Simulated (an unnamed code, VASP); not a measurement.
One calculation of GaAs, two programs

```
Ga As
1.0
     4.04985    0.00000    0.00000
    -2.02493    3.50728    0.00000
     0.00000    0.00000    6.67482
Ga As
2 2
Direct
  0.33333 0.66667 0.00095
  0.66667 0.33333 0.50095
  0.33333 0.66667 0.37505
  0.66667 0.33333 0.87505
```

Alike in both runs: task electric field gradients; functional PBE; k mesh 9 × 9 × 5; occupations fermi-dirac, width 0.05 eV; no spin polarisation.

```csv
,VASP,unnamed code
version,VASP 6.6.1,unnamed code
potentials or method,"VASP PAW PBE potentials, release 64 (Ga_d, As)","PAW with the unnamed code's default frozen-core files, scalar-relativistic"
plane-wave cutoff (eV),520,420
valence electrons in the cell,36,56
```

|  | VASP | unnamed code | unnamed code less VASP |
| --- | --- | --- | --- |
| pressure (GPa) | 0.2 | 0.0 | -0.17 |
| Vzz of the field gradient on the site that differs most (V/Å²) | 8.9 | 9.1 | +0.24 |

The two sets of potentials don't hold the same shells in valence.

Time and hardware:

|  | VASP | unnamed code |
| --- | --- | --- |
| wall time | not given | 88 s |
| run on | 1 core | 1 thread |
| processor | Intel Xeon Platinum 8259CL (Skylake/Cascade Lake) | Intel Xeon Platinum 8259CL (Skylake/Cascade Lake) |
| launch command | `mpirun -np 1 vasp_std > vasp.out` | `dft run input.yaml --threads 1 --pin off --max-ram 3072MiB --backend cpu --events-out ev --progress --plain --runs-dir out` |

Each time is that of a single run on a host shared with other jobs, which can slow it. A run may also have computed things that aren't shown. The unnamed code was a development build.
